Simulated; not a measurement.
# Zn8Ga16O32H: the cost of one run

Program: an electronic-structure code, PAW, plane waves. These are calculated values, not measurements.

## Step 1: The system as built

57 atoms (8 Zn, 16 Ga, 32 O, 1 H); a = 8.340 Å, b = 8.340 Å, c = 8.340 Å, α = 90.00°, β = 90.00°, γ = 90.00°. All atoms were shaken off their sites by about 0.02 Å along each axis. Defect site 1: (0.500, 0.710, 0.290).

The runs, in order: (2) PBEsol relaxation at the single k point (¼, ¼, ¼), on 8 threads of Arm Neoverse-V1; (3) HSE06 single point at the single k point (¼, ¼, ¼), on 8 threads of Arm Neoverse-V1.

## Step 2: PBEsol relaxation in the fixed cell

in.yaml

```yaml
crystal:
  lattice:
    - [8.340016, 0.000000, 0.000000]
    - [0.000000, 8.340016, 0.000000]
    - [0.000000, 0.000000, 8.340016]
  atoms:
    - { symbol: Zn, position: [0.874386, 0.372907, 0.372391] }
    - { symbol: Zn, position: [0.372472, 0.877754, 0.375551] }
    - { symbol: Zn, position: [0.377545, 0.373098, 0.878495] }
    - { symbol: Zn, position: [0.127413, 0.129163, 0.123814] }
    - { symbol: Zn, position: [0.874789, 0.873138, 0.872360] }
    - { symbol: Zn, position: [0.623070, 0.628570, 0.124683] }
    - { symbol: Zn, position: [0.624634, 0.124710, 0.626565] }
    - { symbol: Zn, position: [0.122727, 0.622932, 0.625500] }
    - { symbol: Ga, position: [0.499406, 0.000679, 0.002277] }
    - { symbol: Ga, position: [0.749478, 0.250005, 0.998765] }
    - { symbol: Ga, position: [0.750688, 0.998612, 0.248620] }
    - { symbol: Ga, position: [0.001807, 0.502102, 0.996976] }
    - { symbol: Ga, position: [0.254557, 0.751044, 0.997123] }
    - { symbol: Ga, position: [0.998742, 0.007476, 0.500552] }
    - { symbol: Ga, position: [0.504984, 0.500557, 0.501706] }
    - { symbol: Ga, position: [0.252319, 0.248796, 0.498099] }
    - { symbol: Ga, position: [0.247797, 0.497473, 0.252138] }
    - { symbol: Ga, position: [0.500824, 0.249042, 0.250282] }
    - { symbol: Ga, position: [0.748286, 0.752821, 0.495933] }
    - { symbol: Ga, position: [0.251626, 0.001065, 0.744139] }
    - { symbol: Ga, position: [0.749387, 0.496850, 0.754260] }
    - { symbol: Ga, position: [0.999573, 0.753380, 0.244198] }
    - { symbol: Ga, position: [0.996289, 0.252819, 0.750526] }
    - { symbol: Ga, position: [0.498863, 0.752686, 0.752518] }
    - { symbol: O, position: [0.512476, 0.008780, 0.235627] }
    - { symbol: O, position: [0.735383, 0.241627, 0.239057] }
    - { symbol: O, position: [0.513227, 0.239635, 0.007941] }
    - { symbol: O, position: [0.738000, 0.007609, 0.011624] }
    - { symbol: O, position: [0.013944, 0.515229, 0.236406] }
    - { symbol: O, position: [0.238490, 0.742120, 0.241184] }
    - { symbol: O, position: [0.011772, 0.739438, 0.007224] }
    - { symbol: O, position: [0.238106, 0.510788, 0.008146] }
    - { symbol: O, position: [0.013702, 0.016495, 0.741258] }
    - { symbol: O, position: [0.242043, 0.237640, 0.742915] }
    - { symbol: O, position: [0.009462, 0.235353, 0.511802] }
    - { symbol: O, position: [0.236551, 0.012977, 0.512955] }
    - { symbol: O, position: [0.264868, 0.262287, 0.263898] }
    - { symbol: O, position: [0.486864, 0.485887, 0.262547] }
    - { symbol: O, position: [0.491655, 0.260296, 0.489946] }
    - { symbol: O, position: [0.258588, 0.494550, 0.491828] }
    - { symbol: O, position: [0.505542, 0.513794, 0.738675] }
    - { symbol: O, position: [0.739708, 0.739214, 0.736898] }
    - { symbol: O, position: [0.510898, 0.735020, 0.511727] }
    - { symbol: O, position: [0.740460, 0.513819, 0.511884] }
    - { symbol: O, position: [0.759059, 0.760746, 0.255646] }
    - { symbol: O, position: [0.985528, 0.987002, 0.260599] }
    - { symbol: O, position: [0.989528, 0.759766, 0.489051] }
    - { symbol: O, position: [0.758633, 0.984256, 0.486340] }
    - { symbol: O, position: [0.764434, 0.261898, 0.761543] }
    - { symbol: O, position: [0.987987, 0.490223, 0.763726] }
    - { symbol: O, position: [0.992220, 0.263832, 0.992581] }
    - { symbol: O, position: [0.759776, 0.490600, 0.992287] }
    - { symbol: O, position: [0.265115, 0.758030, 0.761373] }
    - { symbol: O, position: [0.488060, 0.986567, 0.763279] }
    - { symbol: O, position: [0.488909, 0.764588, 0.988307] }
    - { symbol: O, position: [0.262108, 0.990377, 0.985031] }
    - { symbol: H, position: [0.498505, 0.712254, 0.290992] }
  symmetry: { detect: false }
kpoints:
  mp_grid: { grid: [1, 1, 1], shift: [0.25, 0.25, 0.25] }
hamiltonian:
  xc: pbesol
total_charge: 1
scf:
  occupations: { method: fermi_dirac, width: 0.01 }
relax:
  f_tol: 0.03
  max_steps: 80
  escape_saddle: false
  adjacent_minimum: "off"
output:
  forces: true
  eigenvalues: true
  populations: true
  charged_corrections: { epsilon: 10.4 }
  write_density: true
  write_potential: true
  elf: true
  volumetric_format: npy
```

Launch:

```bash
dft run in.yaml --threads 8 --pin off --max-ram 17100MiB --runs-dir r --events-out ev --progress --plain
```

Q: Estimate wall time and peak memory on 8 threads of Arm Neoverse-V1, shared host.

About 99 s, with a peak of 1.4 GiB.
